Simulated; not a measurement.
**Polymorphs of ZrIn2S2**

Level of theory: DFT PBE, scalar-relativistic, plane waves, PAW. Settings: cutoff 420 eV, Γ-centred meshes spaced at most about 0.3 Å⁻¹, and about 0.25 Å⁻¹ or finer for metals (2π included), Gaussian smearing. Spin is collinear in cells that carry moments; the others ran without spin or lost their moments.

The zero of energy is the elements' standard structures at the same level; no fitted shifts are applied.

All energies are static (0 K, no zero-point motion). Larger cells and other orderings weren't all tried, so the list isn't exhaustive. For metals, differences of a few meV/atom aren't resolved. No dispersion correction is applied, so the spacing and binding between layers, chains or molecules are poorly described (P6_3/mmc), and this can change margins and order among such cells. The reference form of S is held partly by dispersion forces, which this level lacks. The magnetic state reached may not be the lowest.

Invented guesses were relaxed alike, and ends that match in structure, energy and magnetic state were merged. ΔE counts from the first row. Coordination counts S atoms around In and Zr (those within 1.25 times the shortest such distance or 1.15 times the sum of covalent radii, 1.27 where that leaves under three; a plus sign parts nearer from farther groups; the shortest distance is added where it exceeds 1.18 times the sum of covalent radii). The ends were matched against large subsets of the Crystallography Open Database and the Materials Project, so a missing match doesn't prove that a structure is unreported.

```csv
#,reached from,type and space group,atoms,Å³/atom,coordination,ΔE (meV/atom),gap on mesh (eV),moments,in databases
1,SrCd2Sb2 type (P-3m1),P-3m1 (No. 164),5,24.4,"Zr 6, In 3 from 3.4 Å",0,0.00,none,no match
2,Sm2InNi2 type (Cmmm),Cmmm (No. 65),5,22.3,"Zr 8, In 4 from 3.2 Å",105,0.00,none,no match
3,EuAs2Pd2 type (C2/m),C2/m (No. 12),5,25.5,"Zr 2+4, In 4 from 3.3 Å",552,0.00,"parallel, 0.3 μB",no match
4,random cell,P4/mmm (No. 123),5,44.1,"Zr 4, In 4 from 3.9 Å",668,0.00,none,no match
5,EuIn2As2 type (P6_3/mmc),P6_3/mmc (No. 194),10,27.5,"Zr 6 from 4.4 Å, In 3",716,0.00,none,no match
6,random cell,P6/mmm (No. 191),5,33.3,"Zr 6, In 6 from 4.1 Å",720,0.00,none,no match
```

The lowest: Space group P-3m1 (No. 164), trigonal, a = 3.548 Å, c = 11.205 Å. Zr is surrounded by 6 S at 2.58 Å; In has 3 S at 3.35 Å and 9 In at 3.45–3.55 Å; S is surrounded by 3 Zr at 2.58 Å and 3 In at 3.35 Å. Its energy over the elements is −0.87 eV/atom. It lies below the elements, which doesn't yet make it stable against other compounds or structures. An observed structure of this formula, if there is one, may be missing.

```
Zr In S
1.0
     3.54778    0.00000    0.00000
    -1.77389    3.07247    0.00000
     0.00000    0.00000   11.20505
Zr In S
1 2 2
Direct
  0.00000 0.00000 0.00000
  0.33333 0.66667 0.37632
  0.66667 0.33333 0.62368
  0.33333 0.66667 0.86030
  0.66667 0.33333 0.13970
```

The second: Space group Cmmm (No. 65), orthorhombic, a = 3.287 Å, b = 20.621 Å, c = 3.286 Å. Around Zr lie 8 S at 2.74 Å, 4 Zr at 3.29 Å and 2 In at 3.61 Å; In has 4 S at 3.18 Å, 4 In at 3.29 Å, 2 In at 3.49 Å and 1 Zr at 3.61 Å; S has 4 Zr at 2.74 Å, 1 S at 2.90 Å, 4 In at 3.18 Å and 4 S at 3.29 Å. Counting S atoms around In and Zr, the first has Zr 6, In 3 from 3.4 Å and the second has Zr 8, In 4 from 3.2 Å. Cells relaxed within their symmetry can be saddle points. Some candidate types were left out of the draw beforehand, so a known form may be missing.
